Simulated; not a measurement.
**TiCdO6: reading a single point**

```
O Cd Ti
1.0
     5.06007    0.00000    0.00000
    -2.53003    4.38215    0.00000
    -2.53003    1.46072    4.46532
O Cd Ti
6 1 1
Direct
  0.38500 0.96000 0.21000
  0.04000 0.21500 0.21000
  0.78500 0.61500 0.21000
  0.61500 0.04000 0.79000
  0.96000 0.78500 0.79000
  0.21500 0.38500 0.79000
  0.00000 0.00000 0.00000
  0.50000 0.50000 0.50000
```

Single point with PBE, no spin polarisation. Cutoff 420 eV, PAW datasets, 6×6×6 Γ-centred k mesh, methfessel-paxton filling (width 0.0401 eV).

(1) Where is the largest force?

(2) What do density and ELF say about some of the short contacts?

(3) Give the Bader charges.

(4) What happens at the Fermi level?

Origin: a known structure type with other elements, at an estimated volume, so it need not be a known compound. Caveats: many states at the Fermi level without spin polarisation, so a magnetic state may lie lower; correlation that this level lacks may open a gap in such a compound; atoms or cell far from equilibrium.

## Answers

(1) The largest is on O4 (and as large on other atoms): 7.17 eV/Å, components (-5.42, 1.06, -4.58). It makes 165° with the line to a nearest neighbour, Cd7 at 1.79 Å, pointing away from it.

(2) O–Cd at 1.79 Å: least valence density 1.33 e/Å³ and ELF 0.37 there. Ti–O at 2.29 Å: least valence density 0.35 e/Å³ and ELF 0.21 there. These are pseudo-fields; inside the PAW spheres they differ from the all-electron ones.

(3) Bader charges in e: Ti +2.18, Cd +2.00, O -0.70. In the mean Ti gives up most and O takes most.

(4) It is a metal, with about 10 states/eV a cell as the mean within 0.25 eV of the Fermi level, mostly O p (92 %).

Cost: the run behind this (8 atoms in its input) took 87 s (wall time) on one thread (processor not recorded). The program was a development build.
